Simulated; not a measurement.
# Trial structures of KAl3O: starts and ends

These are results of an electronic-structure code, DFT PBE, scalar-relativistic, plane waves, PAW, not measurements. Settings: cutoff 420 eV, Γ-centred meshes spaced at most about 0.3 Å⁻¹, and about 0.25 Å⁻¹ or finer for metals (2π included), Gaussian smearing. No spin polarisation in the final relaxations.

Each guess was relaxed in cell and atoms at zero pressure, within the symmetry of its start. These are static total energies at zero pressure. Coordination counts Al or K atoms around O (for each partner element, those within 1.25 times its shortest distance or 1.15 times the sum of covalent radii, where it is the nearest in units of that sum or under 1.3; a plus sign parts groups by distance over the sum of covalent radii; the shortest distance is added where it exceeds 1.18 times the sum of covalent radii).

```
guess     made from  start group  V start (Å³/atom)               end group  V end (Å³/atom)  coordination at the end  gap on mesh (eV)  E over the lowest end (meV/atom)
    1   random cell         Cmmm               20.0                       ?                ?                        ?                 ?                                 ?
    2   TiPbO3 type         P4mm               16.4                    P4mm             24.9                      O 4                 0                               262
    3   random cell         Cmmm               21.7                    Cmmm             25.0                    O 2+4                 0                               460
    4  CsInBr3 type         P4mm               18.8                    P4mm             23.5                    O 1+4                 0                                 0
    5  CsHgBr3 type        Pm-3m               19.4  Pm-3m (antiperovskite)             20.4           O 6 from 2.3 Å                 0                               659
```

Guess 1 as it starts:

```
CELL_PARAMETERS angstrom
2.94071 -3.22442 0.00000
2.94071 3.22442 0.00000
0.00000 0.00000 5.26469
ATOMIC_POSITIONS crystal
K 0.00000 0.00000 0.00000
Al 0.00000 0.50000 0.50000
Al 0.50000 0.00000 0.50000
Al 0.50000 0.50000 0.00000
O 0.50000 0.50000 0.50000
```

Q: Predict the end of this guess and its energy over the lowest end.

A: It ends in space group Cmmm (No. 65), with a = 6.322 Å, b = 6.371 Å, c = 5.130 Å, 20.7 Å³/atom and no gap. It lies 0.65 eV/atom over the lowest end, above guess 3 and within the noise of guess 5. Counting Al or K atoms around O, this end has O 4+2 from 2.2 Å and the lowest (guess 4) has O 1+4.

```
K Al O
1.0
     3.16122   -3.18553    0.00000
     3.16122    3.18553    0.00000
     0.00000    0.00000    5.13002
K Al O
1 3 1
Direct
  0.00000 0.00000 0.00000
  0.00000 0.50000 0.50000
  0.50000 0.00000 0.50000
  0.50000 0.50000 0.00000
  0.50000 0.50000 0.50000
```

Formation energies are uncorrected and refer to the elements' standard structures at the same level (O₂ as a molecule).

Q: Is the lowest end bound against the elements?

A: Yes: its formation energy is −0.59 eV/atom. A negative formation energy is needed for stability but isn't enough: competing phases decide.

For metals, differences of a few meV/atom aren't resolved. A magnetic state wasn't ruled out in cells without spin, among them P4mm at 24.9 Å³/atom, Cmmm at 25.0 Å³/atom. Cells relaxed within their symmetry can be saddle points. A lower structure may well exist outside this small set. Some candidate types were left out of the draw beforehand, so a known form may be missing.

Cost: 5 of the runs behind this (PBE cell relaxation; inputs of 5 atoms) took 49 s to 5.3 min of wall time each (median 3.3 min), on one thread of Intel Xeon at 2.5 GHz (Skylake/Cascade Lake). Launch command: `dft run input.yaml --threads 1 --pin off --max-ram 2560MiB --backend cpu --events-out ev --progress --plain --runs-dir out`. The hosts were shared with other jobs. The program was a development build.
